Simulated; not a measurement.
A relaxed cell of Al3Ga2Sb5 is given with its symmetry left out. The cell was found from a structure generator's guess, not taken from experiment.

Computed with DFT PBE, scalar-relativistic, plane waves, PAW. Cutoff 420 eV, Γ-centred mesh, Gaussian smearing, no spin polarisation.

```
CELL_PARAMETERS angstrom
-2.19956 2.19956 15.54836
2.19956 -2.19956 15.54836
2.19956 2.19956 -15.54836
ATOMIC_POSITIONS crystal
Al 0.14979 0.64979 0.50000
Al 0.75000 0.25000 0.50000
Al 0.35021 0.85021 0.50000
Ga 0.54981 0.04981 0.50000
Ga 0.95019 0.45019 0.50000
Sb 0.90018 0.90018 0.00000
Sb 0.50000 0.50000 0.00000
Sb 0.09982 0.09982 0.00000
Sb 0.69990 0.69990 0.00000
Sb 0.30010 0.30010 0.00000
```

Formation energies are uncorrected and refer to the elements' standard structures at the same level.

Question: Find its symmetry and describe it.

Answer: I-4m2 (No. 119), with Al and Ga ordered on zinc blende sites. Conventional cell: a = 4.399 Å, c = 31.097 Å. Around Al on a site of symmetry 2mm lie 4 Sb at 2.69–2.70 Å; around Al on a site of symmetry -4m2 lie 4 Sb at 2.70 Å; around Ga lie 4 Sb at 2.69 Å; Sb on a site of symmetry 2mm is surrounded by 2 Al at 2.69 Å and 2 Ga at 2.69 Å; 2 more sites not described.

Question: How far does it lie from the elements in energy?

Answer: −0.169 eV/atom. A negative formation energy is needed for stability but isn't enough: competing phases decide.

Question: Is it a metal?

Answer: No, the gap on the 12×12×12 mesh is 0.56 eV.

The last run used a 12×12×12 mesh for its 10-atom cell and Gaussian smearing of 0.02 eV. These runs have no spin–orbit coupling, which can matter for Sb. Kohn–Sham gaps at this level usually fall short of measured ones. The missing spin–orbit coupling can work the other way here. A structure relaxed within its symmetry needn't be a true minimum.

Wall time of the runs with 10 atoms in the input, where recorded: PBE single point, 8 s; PBE cell relaxation (2 runs), 57 s to 3.9 min each. They ran on 4 threads of Intel Xeon at 2.8 GHz (Skylake/Cascade Lake). Launch command: `dft run input.yaml --threads 4 --pin off --max-ram 8192MiB --backend cpu --events-out ev --progress --plain --runs-dir out`. The times give a sense of scale, and aren't a controlled comparison. The hosts were shared, so the times are rough. The program was a development build.
